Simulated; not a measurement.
**CaPbF₆, a known structure type with other elements, at an estimated volume**

```
F Ca Pb
1.0
    -0.06858    4.24501    4.18407
     4.28619   -0.12533    4.24081
     4.19133    4.20690   -0.03047
F Ca Pb
6 1 1
Direct
  0.75174 0.22722 0.24574
  0.25698 0.76630 0.23573
  0.25686 0.76048 0.74299
  0.76070 0.24262 0.77669
  0.28386 0.25740 0.74134
  0.75192 0.76903 0.25186
  0.51230 0.49386 0.50403
  0.00397 0.02805 0.98053
```

Method: r2SCAN, no spin polarisation; PAW, plane waves to 500 eV, 4×4×4 (shifted by 0.5, 0.5, 0.5 steps) mesh, fermi-dirac occupations (width 0.1 eV), atoms fixed.

Problem. What does the stress say?

Solution. The pressure is 2.5 GPa (compression positive), so with the atoms held at these fractions the cell would first expand; the forces are large, so a full relaxation may end otherwise. The principal stresses 1.3, 2.6, 3.7 GPa differ, so its shape would change too.

Problem. What is the character of the valence top and the conduction bottom?

Solution. Within 0.7 eV of the edges, the states project mainly on F p (98 %) below the gap and on Pb s (50 %) and F p (41 %) above it.

Problem. How is the charge shared?

Solution. Bader charges in e: Ca +1.70, Pb +2.54, F -0.73 to -0.69. In the mean Pb gives up most and F takes most.

Problem. Is it stable against the elements?

Solution. -2.79 eV an atom against the elements' usual phases (free molecules for gases, crystals otherwise, with no correction for O₂ or N₂), so it is bound against them; other compounds may still compete. Relaxing would lower it.

Problem. Metal or insulator? Give the gap.

Solution. The gap on the k mesh is 3.82 eV; the mesh may miss the band edges, so the true gap of this level can be smaller.

Origin: a known structure type with other elements, at an estimated volume, so it need not be a known compound. Caveats: the exchange-correlation potential is rough where the density is thin; an odd or shifted mesh can miss the band edges, so this level's true gap may be smaller; no spin-orbit coupling, which can shift this gap by tenths of an eV; atoms or cell far from equilibrium.

The run behind this (8 atoms in its input) needed 1.8 min on one thread of Intel Xeon Platinum 8375C (Ice Lake). Launch command: `dft run input.yaml --threads 1 --pin off --max-ram 2560MiB --backend cpu --events-out ev --progress --plain --runs-dir out`. The host was shared, so the time is rough. The program was a development build.
